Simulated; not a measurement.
**LaS (CsCl type): a single-point run**

Aim: a sound single-point run of LaS (CsCl type). The structure is shown as the input types it.

Program: an electronic-structure code. Level of theory: DFT PBE, scalar-relativistic, plane waves, PAW. These are calculated values, not measurements.

1 further run of the same task is left out (for a known fault of the program). Runs told in other sessions of the task aren't counted.

## 1. The structure to begin with

Symmetry: Pm-3m, No. 221, cubic system. The conventional cell has a = 3.578 Å, b = 3.578 Å, c = 3.578 Å, α = 90.00°, β = 90.00°, γ = 90.00°. La (site symmetry m-3m) is surrounded by 8 S at 3.10 Å. S (site symmetry m-3m) has 8 La at 3.10 Å in its first shell of neighbours.

Structure file:

```
La S
1.0
     3.57788    0.00000    0.00000
     0.00000    3.57788    0.00000
     0.00000    0.00000    3.57788
La S
1 1
Direct
  0.00000 0.00000 0.00000
  0.50000 0.50000 0.50000
```

## 2. Running it

Input file input.yaml:

```yaml
crystal:
  lattice:
    - [3.5778818608, 0.0, 0.0]
    - [0.0, 3.5778818608, 0.0]
    - [0.0, 0.0, 3.5778818608]
  atoms:
    - { symbol: La, position: [0.0, 0.0, 0.0] }
    - { symbol: S, position: [0.5, 0.5, 0.5] }
basis:
  ecutwfc: 420
  ecutrho_ratio: 4
kpoints:
  mp_grid: { grid: [1, 1, 1] }
hamiltonian:
  xc: pbe
scf:
  occupations: { method: gaussian, width: 0.05 }
  max_iter: 80
output:
  forces: true
  stress: true
```

Started as:

```bash
dft run input.yaml --threads 2 --pin off --max-ram 2662MiB --backend cpu --events-out ev --progress --plain --runs-dir out
```

Q: Will this input give a usable result? If not, why, and what should change?

The program finished normally. It gives a pressure of 48 GPa, which is large; a structure far from rest gives such values too, whatever the setting.

Look at the input: kpoints.mp_grid.grid is [1, 1, 1]. Band dispersion is ignored when only one k-point is used.

Run again and compare: set kpoints.mp_grid.grid to [10, 10, 10].

Timing: of two timed runs behind this (inputs of 2 atoms), the shorter took 0.4 s of wall time and the longer 1.1 s, on 2 threads of Arm Neoverse V1. Among them: PBE single point, 1.1 s. The hosts were shared, so the times are rough. The program was a development build.
